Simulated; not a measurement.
Structure: AlGaN2, ordered on the wurtzite lattice (P3m1) with 4 atoms a cell, at its r2SCAN minimum. The symmetry is P3m1 (No. 156, trigonal); conventional cell a = 3.143 Å, c = 5.093 Å, 10.90 Å³ an atom. Al has 4 N at 1.89–1.90 Å; Ga has 4 N at 1.93–1.96 Å; N has 1 Al at 1.89 Å and 3 Ga at 1.93 Å; N has 3 Al at 1.90 Å and 1 Ga at 1.96 Å.

3 runs of the program on this cell differ in the functional (and in the settings that go with it). Levels are in eV from each run's valence top; v1 is the last filled band, c1 the first empty one.

Run A, mean stress 0.0 GPa (compression positive):

| point | v4 | v3 | v2 | v1 | c1 | c2 |
| --- | --- | --- | --- | --- | --- | --- |
| Γ | -1.17 | -0.13 | 0.00 | 0.00 | 3.39 | 6.25 |
| M | -3.93 | -2.54 | -2.12 | -0.90 | 5.87 | 6.42 |
| K | -4.10 | -2.94 | -2.72 | -2.69 | 5.54 | 9.03 |

Run B, mean stress -0.5 GPa (compression positive):

| point | v4 | v3 | v2 | v1 | c1 | c2 |
| --- | --- | --- | --- | --- | --- | --- |
| Γ | -1.25 | -0.13 | 0.00 | 0.00 | 4.92 | 7.74 |
| M | -4.19 | -2.70 | -2.25 | -0.96 | 7.30 | 7.95 |
| K | -4.44 | -3.10 | -2.94 | -2.88 | 6.95 | 10.62 |

Run C, mean stress +5.5 GPa (compression positive):

| point | v4 | v3 | v2 | v1 | c1 | c2 |
| --- | --- | --- | --- | --- | --- | --- |
| Γ | -1.11 | -0.12 | 0.00 | 0.00 | 2.90 | 5.57 |
| M | -3.86 | -2.46 | -2.09 | -0.87 | 5.25 | 5.88 |
| K | -4.05 | -2.89 | -2.66 | -2.62 | 5.01 | 8.30 |

Q: Match the runs to PBE, r2SCAN, PBE0.

A: A is r2SCAN, B is PBE0, C is PBE. In order of the gap: PBE 2.90, r2SCAN 3.39, PBE0 4.92 eV. The stress vanishes for r2SCAN, which relaxed the cell.

Simulation only: spin-unpolarised, and no claim that this is the phase found in nature.

The program warns that its thresholds are loose for a hybrid's stress.

The meshes of the hybrids are coarse, so their gaps aren't converged to the digits shown.

Wall-clock times with 4 atoms in the input: PBE band structure, 11 s; r2SCAN single point, 18 s; r2SCAN relaxation, 48 s; PBE relaxation, 68 s; PBE0 single point, 98 s. They ran on 2 threads of Arm Neoverse N1. Launch command: `dft run input.yaml --threads 2 --pin off --max-ram 2211MiB --backend cpu --events-out ev --progress --plain --runs-dir out`. This isn't a like-for-like benchmark. The hosts were shared, so the times are rough. The program was a development build.
